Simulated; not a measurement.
Method: DFT PBE, scalar-relativistic, plane waves, PAW. All cells share a 420 eV cutoff and Γ-centred k meshes spaced about 0.3 Å⁻¹ or finer (0.25 for metals, 2π included). No spin polarisation.

Temperature and zero-point effects are left out.

Compare these two cells of TaGe3W4, each relaxed at this level.

A.

Space group P4/mmm (No. 123). a = 3.293 Å, b = 3.293 Å, c = 11.792 Å, α = 90.00°, β = 90.00°, γ = 90.00°
```tsv
atom	site	symmetry	x	y	z
Ta	1a	4/mmm	0.0000	0.0000	0.0000
Ge	2h	4mm	0.5000	0.5000	0.8702
Ge	1b	4/mmm	0.0000	0.0000	0.5000
W	2g	4mm	0.0000	0.0000	0.7454
W	2h	4mm	0.5000	0.5000	0.6271
```

B.

Space group I4/mcm (No. 140). a = 9.878 Å, b = 9.878 Å, c = 5.164 Å, α = 90.00°, β = 90.00°, γ = 90.00°
```csv
atom,site,symmetry,x,y,z
Ta,4b,-42m,0.0000,0.5000,0.7500
Ge,4a,422,0.0000,0.0000,0.7500
Ge,8h,m.2m,0.1742,0.3258,0.5000
W,16k,m..,0.9314,0.2299,0.5000
```

**Question.** Which is lower in energy, and by how much?

**Answer.** B is lower, by 120 meV/atom. A has space group P4/mmm (No. 123), 16.0 Å³/atom and no gap on its mesh; B has space group I4/mcm (No. 140), 15.7 Å³/atom and no gap. Counting Ge atoms around Ta and W (those within 1.25 times the shortest such distance or 1.15 times the sum of covalent radii, 1.27 where that leaves under three), A has Ta 8, W 5 and B has Ta 4, W 6. B holds Ge–Ge chains (shortest 2.58 Å); in A the shortest Ge–Ge distance is 3.06 Å. Even the lower one lies +0.11 eV/atom against the reference forms of the elements (uncorrected), so neither is stable at this level. In A, Ta is surrounded by 8 Ge at 2.79 Å, 2 W at 3.00 Å and 4 Ta at 3.29 Å; around Ge on a site of symmetry 4mm lie 5 W at 2.75–2.87 Å, 4 Ta at 2.79 Å, 1 Ge at 3.06 Å and 4 Ge at 3.29 Å; W on its first site has 4 W at 2.71 Å, 5 Ge at 2.75–2.89 Å, 1 Ta at 3.00 Å and 4 W at 3.29 Å; 2 more sites not described. In B, Ta is surrounded by 2 Ta at 2.58 Å, 4 Ge at 2.75 Å and 8 W at 3.04 Å; Ge on a site of symmetry 422 is surrounded by 2 Ge at 2.58 Å and 8 W at 2.70 Å; W has 4 Ge at 2.58–2.70 Å, 3 W at 2.82–2.92 Å, 2 Ge at 2.94 Å and 2 Ta at 3.04 Å; 1 more site not described. Both come from trial cells of a structure search.

These runs have no spin–orbit coupling, which can matter for Ta and W. Cells relaxed within their symmetry can be saddle points.

Time and hardware: of two of the runs behind this (PBE cell relaxation; inputs of 8 to 16 atoms), the shorter needed 3.3 min of wall time and the longer 12 min, on one thread of Arm Neoverse V2. Launch command: `dft run input.yaml --threads 1 --pin off --max-ram 2560MiB --backend cpu --events-out ev --progress --plain --runs-dir out`. The hosts were shared, and the program was a development build.
